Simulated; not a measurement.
PtSeTe (Janus 2H monolayer), relaxed with r2SCAN. The sheet's in-plane cell has a = 3.885 Å, b = 3.885 Å (γ = 120.0°), and its outermost atoms lie 2.79 Å apart along the normal. Pt is surrounded by 3 Te at 2.61 Å and 3 Se at 2.68 Å; Se is surrounded by 3 Pt at 2.68 Å and 1 Te at 2.79 Å; Te is surrounded by 3 Pt at 2.61 Å and 1 Se at 2.79 Å.

```
Pt Se Te
1.0
     3.88528    0.00000    0.00000
    -1.94264    3.36475    0.00000
     0.00000    0.00000   30.77830
Pt Se Te
1 1 1
Direct
  0.33333 0.66667 0.29111
  0.66667 0.33333 0.33846
  0.66667 0.33333 0.24767
```
Periodic in the plane only; c spans the vacuum.

3 runs of a plane-wave code on this cell differ in the functional (and in the settings that go with it). Levels are in eV from each run's valence top; v1 is the last filled band, c1 the first empty one.

Run A, mean stress -0.5 N/m (compression positive):
```tsv
point	v5	v3	v1	c1	c2	c3
Γ	-4.93	-0.82	0.00	1.34	1.34	2.55
M	-4.73	-3.21	-2.38	1.66	1.72	3.19
K	-4.43	-3.73	-2.12	0.65	1.95	4.63
```

Run B, mean stress 0.0 N/m (compression positive):
```tsv
point	v5	v3	v1	c1	c2	c3
Γ	-4.62	-1.00	0.00	0.98	0.98	2.20
M	-4.28	-2.87	-2.14	1.19	1.22	2.73
K	-3.90	-3.52	-1.78	0.28	1.41	4.11
```

Run C, mean stress -2.4 N/m (compression positive):
```tsv
point	v5	v3	v1	c1	c2	c3
Γ	-4.44	-1.03	0.00	0.94	0.94	1.66
M	-4.07	-2.77	-2.03	1.01	1.10	2.39
K	-3.69	-3.41	-1.65	0.18	1.21	3.75
```

Q: Match the runs to LDA, r2SCAN, HSE06.

A: A is HSE06, B is r2SCAN, C is LDA. In order of the gap: LDA none (overlap 0.13), r2SCAN 0.03, HSE06 0.38 eV. The stress vanishes for r2SCAN, which relaxed the cell.

Values at 0 K without nuclear motion; spin polarisation is off, and the phase may be a hypothetical one.

No spin-orbit coupling is included; it can move band edges with weight on the heavy atoms by tenths of an eV.

The stress of a hybrid is loosely converged in these runs.

Where bands overlap, v1 and c1 are numbered by the electron count and aren't everywhere filled or empty.

Overlapping bands make a metal at that level, for which these meshes are coarse; small forces, stresses and energy differences are uncertain. A small overlap in a semilocal functional can be an artefact that a hybrid or GW lifts.

The meshes of the hybrids are coarse, so their gaps aren't converged to the digits shown.
